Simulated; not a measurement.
All numbers below come from DFT PBE, scalar-relativistic, plane waves, PAW. All cells share a 420 eV cutoff and Γ-centred k meshes spaced at most about 0.3 Å⁻¹ (about 0.25 or finer for metals, 2π included). No spin polarisation in the final relaxations.

These are static total energies at zero pressure. All come from trial cells, and lower structures may exist.

Problem. Which of these relaxed structures of Si2C is the lowest in energy?
1.

```
Si C
1.0
     2.96217    0.00000    0.00000
    -1.48108    2.56531    0.00000
     0.00000    0.00000    4.26243
Si C
2 1
Direct
  0.66667 0.33333 0.22524
  0.33333 0.66667 0.77476
  0.00000 0.00000 0.50000
```

2.

```
Si C
1.0
     2.92317    0.00000    0.00000
    -1.46159    2.53154    0.00000
     0.00000    0.00000    8.84160
Si C
4 2
Cartesian
  0.0000 1.6877 5.4213
  1.4616 0.8438 1.0005
  0.0000 1.6877 7.8411
  1.4616 0.8438 3.4203
  0.0000 1.6877 2.2104
  1.4616 0.8438 6.6312
```

3.

```
Si C
1.0
     3.48451    0.00000    0.00000
     0.00000    3.48451    0.00000
     0.00000    0.00000    2.90903
Si C
2 1
Direct
  0.50000 0.00000 0.50000
  0.00000 0.50000 0.50000
  0.00000 0.00000 0.00000
```

Solution. 1. It has the anti-cadmium iodide type, space group P-3m1 (No. 164); the next, 2, with the anti-2H molybdenite type, space group P6_3/mmc (No. 194), lies 48 meV/atom higher. Counting C atoms around Si (those within 1.25 times the shortest such distance or 1.15 times the sum of covalent radii), the lowest and the next both have Si 3. The next holds Si–Si pairs (shortest 2.42 Å); in the lowest the shortest Si–Si distance is 2.57 Å, near bonding range too. Even the lowest lies +0.61 eV/atom against the elements.

Cells relaxed within their symmetry can be saddle points. Some candidate types were left out of the draw beforehand, so a known form may be missing.

Time and hardware: 3 of the runs behind this (PBE cell relaxation; inputs of 3 to 6 atoms) needed 21 to 40 s of wall time each, on one thread of Arm Neoverse V2. Launch command: `dft run input.yaml --threads 1 --pin off --max-ram 2560MiB --backend cpu --events-out ev --progress --plain --runs-dir out`. The hosts were shared with other jobs. The program was a development build.
